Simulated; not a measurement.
System: PbIBr (parent space group No. 62, strained and rattled), 12 atoms in the cell.

```yaml
crystal:
  lattice:
    - [-0.03376, -4.40877, 0.05165]
    - [-8.67327, -0.06693, 0.13404]
    - [0.16280, 0.12437, -10.59960]
  atoms:
    - { symbol: Pb, position: [0.59215, 0.18017, 0.95388] }
    - { symbol: Pb, position: [0.10032, 0.46421, 0.64980] }
    - { symbol: Pb, position: [0.10201, 0.97439, 0.46307] }
    - { symbol: Pb, position: [0.62558, 0.66923, 0.14563] }
    - { symbol: I, position: [0.12059, 0.31273, 0.12600] }
    - { symbol: I, position: [0.60341, 0.82506, 0.62022] }
    - { symbol: I, position: [0.59509, 0.30919, 0.47856] }
    - { symbol: I, position: [0.09749, 0.82197, 0.98213] }
    - { symbol: Br, position: [0.61340, 0.97536, 0.25555] }
    - { symbol: Br, position: [0.09336, 0.66066, 0.35172] }
    - { symbol: Br, position: [0.60911, 0.46829, 0.85215] }
    - { symbol: Br, position: [0.10782, 0.15356, 0.74750] }
```
Lattice in Å, positions in fractions of it.

Method: PBE, plane waves, PAW datasets (generated soft set 1).

Cutoff 420 eV; k-mesh 3×1×1 Γ-centred; Fermi–Dirac smearing of 0.15 eV; no spin polarisation; no spin–orbit coupling.

As given, the pressure is 3.50 GPa.

```
atom  Fx (eV/Å)  Fy (eV/Å)  Fz (eV/Å)
 Pb1      1.077     -0.272     -0.012
 Pb2     -0.202      0.026      0.123
 Pb3     -0.217      0.058      0.286
 Pb4      0.172      0.175     -0.050
  I5     -0.413      0.236     -0.602
  I6      0.521     -0.202     -0.666
  I7     -0.020     -0.032      0.339
  I8     -0.115     -0.022      0.473
 Br9     -0.201      0.248      0.173
Br10      0.234     -0.306     -0.196
Br11     -0.799     -0.005      0.004
Br12     -0.038      0.094      0.127
```

**Question.** The cell is scaled to 98 % of its volume at fixed fractional coordinates. What happens?

**Answer.** The pressure goes up by 0.91 GPa to 4.41 GPa, a clamped-ion bulk modulus of about 45 GPa at this volume, and the free energy changes by +16.7 meV/atom.

```
atom  Fx (eV/Å)  Fy (eV/Å)  Fz (eV/Å)
 Pb1      1.236     -0.302     -0.022
 Pb2     -0.319      0.028      0.137
 Pb3     -0.320      0.057      0.301
 Pb4      0.291      0.207     -0.033
  I5     -0.467      0.259     -0.712
  I6      0.592     -0.216     -0.770
  I7      0.011     -0.033      0.427
  I8     -0.164     -0.031      0.567
 Br9     -0.271      0.269      0.208
Br10      0.298     -0.337     -0.238
Br11     -0.904     -0.010     -0.013
Br12      0.018      0.110      0.150
```

The stress includes the program's correction for the finite plane-wave basis.

The k-mesh is coarse, so these values belong to this mesh and can lie far from the converged ones. Spin–orbit coupling is left out, which matters for 6p elements such as Tl, Pb and Bi.
